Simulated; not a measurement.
All numbers below come from DFT PBE, scalar-relativistic, plane waves, PAW. All cells share a 420 eV cutoff and Γ-centred k meshes spaced at most about 0.3 Å⁻¹ (2π included). No spin polarisation.

The zero of energy is the elements' standard structures at the same level; no fitted shifts are applied.

These are static total energies at zero pressure. Kohn–Sham gaps at this level usually fall short of measured ones. The reference form of S is held partly by dispersion forces, which this level lacks.

The competitors are the elements and 10 reference phases of this chemical system (from databases or known types, among them Cd2S, CdS, CdS2, Zn3Cd, Zn3CdS4, ZnCd3S4, ZnCdS2, ZnS), relaxed at the same level; other known phases may be missing.

Question: Suggest a crystal containing Zn, Cd and S that lies within 0.1 eV/atom of the hull of database phases or under it, with a gap near 1.5 eV.

Answer: Zn3CdS4, space group P3m1 (No. 156), at -0.757 eV/atom against the elements, with a gap of 1.53 eV on its mesh. Zn on its first site has 4 S at 2.36–2.39 Å; Zn on its second site is surrounded by 4 S at 2.36–2.39 Å; Cd has 4 S at 2.50–2.55 Å; S on its first site is surrounded by 3 Zn at 2.39 Å and 1 Cd at 2.55 Å; 4 more sites not described.

```cif
data_structure
_symmetry_space_group_name_H-M 'P 1'
_symmetry_Int_Tables_number 1
_cell_length_a 3.9201
_cell_length_b 3.9201
_cell_length_c 12.9608
_cell_angle_alpha 90.000
_cell_angle_beta 90.000
_cell_angle_gamma 120.000
_cell_volume 172.49
loop_
_atom_site_label
_atom_site_type_symbol
_atom_site_fract_x
_atom_site_fract_y
_atom_site_fract_z
_atom_site_occupancy
Zn1 Zn 0.33333 0.66667 0.50265 1
Zn2 Zn 0.66667 0.33333 0.26196 1
Zn3 Zn 0.66667 0.33333 0.74279 1
Cd1 Cd 0.33333 0.66667 0.00642 1
S1 S 0.33333 0.66667 0.20319 1
S2 S 0.33333 0.66667 0.68477 1
S3 S 0.66667 0.33333 0.44404 1
S4 S 0.66667 0.33333 0.92417 1
```

The lowest competing mixture:

```
phase       space group  source  share of atoms  ΔE_f (eV/atom)
  CdS  P6_3mc (No. 186)     COD          0.2500          -0.660
  ZnS   F-43m (No. 216)     COD          0.7500          -0.822
```

The candidate lies 24 meV/atom above it (25 meV/atom from unrounded values). The candidate matches no cell in the subsets of the Crystallography Open Database and the Materials Project at hand. That margin is within the range where metastable phases are often made. Whether it is a true minimum wasn't tested by phonons. Other answers may fit too; this one was computed.
